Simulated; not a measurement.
input.yaml

```yaml
crystal:
  lattice:
    - [-2.5336892199, 2.1746124174, 1.3387219864]
    - [2.1746124174, -2.5336892199, 1.3387219864]
    - [2.9005420264, 2.9005420264, -1.9963718079]
  atoms:
    - { symbol: Ir, position: [0.9772476323, 0.0227523677, 1.0] }
    - { symbol: Ir, position: [0.7727523677, 0.2272476323, 0.5] }
hamiltonian:
  xc: revpbe
  pseudopotentials:
    kind: paw
    paw:
      Ir: "pseudopotentials/Ir.paw"
basis:
  ecutwfc: 420
  fft_grid_basis: typed
kpoints:
  mp_grid: { grid: [17, 17, 10], shift: [0, 0, 0] }
magnetization:
  spin_polarized: false
scf:
  occupations: { method: fermi_dirac, width: 0.1 }
  lower_state_search: "off"
output:
  stress: true
```

and its output:

```
Engine: dft, aarch64-unknown-linux-gnu
Pseudopotentials: kind: paw
Pseudopotential: Ir, paw, valence charge 17, recommended cutoff 420 eV (normal) 
Functional definition: revPBE
  parameter kappa = 1.245
  parameter beta = 0.06672455060314922
  exchange = pbe_x(kappa = kappa, mu = beta*pi^2/3)
  correlation = pbe_c(beta = beta)
Crystal: 2 atoms, lattice volume = 33.190 Å³
Basis set: ecut = 420 eV, 643 PW (Γ)
Bands: 21, of which v1, the nominal top of the filled ones, is band 17 counted from 1 (16 counted from 0)
Symmetry: 4 space group operations
Space group: C2/c (ITA 15), of the structure as read, at distance tolerance 3.2e-5 Å
k-points: 774 of 2890
Non-local potential: Ir, projectors of the file, l = 0: 3, l = 1: 2, l = 2: 2, l = 3: 1
PAW form: soft (Blöchl's): semilocal exchange-correlation on the pseudo side does not see the compensation charge
PAW frozen core: Ir, regenerated for the run's functional, and the local potential with it (the file was generated under x = pbe(κ = 0.804, μ = 0.2195149727645171), c = pbe(β = 0.06672455060314922))
PAW one-centre angular grid: Ir, 590 points (default); XC on 64 Gauss nodes
Initial density: superposition of atomic densities (neutral atoms: chi_scale 0, normalization atom), corrected by the library's trained network
Initial wavefunctions: pseudopotential atomic-orbital guess
Functional: x = revpbe(κ = 1.245, μ = 0.2195149727645171), c = pbe(β = 0.06672455060314922)
SCF iter   1: F=—  HF=-23888.891875 eV  |F-HF|=—  |Δ(HF+E_count)|=         —  Δρ=1.00e-2  dr2=9.76e-3  ethr=1.77e-3  ⟨swp⟩=4.3  Hψ=61129  notcnv=0
SCF iter   2: F=—  HF=-23888.895114 eV  |F-HF|=—  |Δ(HF+E_count)|=   3.24e-3  Δρ=5.85e-3  dr2=3.55e-3  ethr=2.87e-5  ⟨swp⟩=2.4  Hψ=28491  notcnv=0
SCF iter   3: F=—  HF=-23888.896443 eV  |F-HF|=—  |Δ(HF+E_count)|=   1.33e-3  Δρ=4.57e-4  dr2=3.34e-5  ethr=1.04e-5  ⟨swp⟩=2.4  Hψ=21758  notcnv=0
SCF iter   4: F=—  HF=-23888.896446 eV  |F-HF|=—  |Δ(HF+E_count)|=   3.31e-6  Δρ=8.33e-5  dr2=1.17e-6  ethr=9.83e-8  ⟨swp⟩=2.1  Hψ=23614  notcnv=0
iter 5 did not close the SCF: its close was put off for the readings that it lacked (scf_convergence_deferred on its scf_iter line)
SCF iter   5: F=-23888.896446 eV  HF=-23888.896446 eV  |F-HF|=4.88e-8  |Δ(HF+E_count)|=   4.22e-7  Δρ=2.00e-5  dr2=6.01e-8  ethr=3.43e-9  ⟨swp⟩=2.5  Hψ=24455  notcnv=0
SCF iter   6: F=-23888.896446 eV  HF=-23888.896446 eV  |F-HF|=1.55e-9  |Δ(HF+E_count)|=   5.34e-8  Δρ=3.39e-6  dr2=2.13e-9  ethr=1.77e-10  ⟨swp⟩=2.6  Hψ=55599  notcnv=0
SCF 1 converged in 6 iterations: F = -23888.896446 eV  dr2 = 2.13e-9
SCF converged after 6 iterations
Free energy (F): -23888.896446 eV
Harris-Foulkes:  -23888.896446 eV  (|F-HF|=1.55e-9)
Internal energy: -23888.822811 eV  (E = F + TS)
E sigma→0 (E₀):  -23888.859628 eV
Entropy (-TS):   -0.073636 eV (-36.818 meV/atom)
Fermi energy:    20.857746 eV
--- Per-component energies (eV) ---
  E_band       = -305.088323
  E_kinetic    = 1240.362573
  E_local      = -2607.490966  (includes V_loc(G=0)·N_el)
  E_nonlocal   = 145.347453
  E_hartree    = 987.687680
  E_xc         = -533.414445
  E_vxc        = -596.120469  (∫ρ·V_xc dr)
  E_paw        = -18465.640986  (= ΣΔE_a)
  E_vpaw       = -462.561812  (= ΣTr[D̂ρ^β])
  E_aug_tail   = 0.000125  (compensation charges beyond the density's cutoff)
  E_ewald      = -4655.627855
  E_core_change = -0.046389  (= ΣΔE_core)
  E_smearing   = -0.073636  (= −TS)
  E_closure    = -0.000000  (closes the sum)
  Σ components = -23888.896446   (vs F -23888.896446, Δ=0.00e0)
--- Stress (GPa, compression-positive) ---
       -9.850444      -0.955578      -0.085075
       -0.955578      -9.850444      -0.085075
       -0.085075      -0.085075     -10.262374
  P = ⅓ Tr σ = -9.9878 GPa (-99.878 kbar)
```

Run time: the revPBE equation of state behind this (2 atoms in its input) took 11 s of wall time on 2 threads (processor not recorded). The program was a development build.
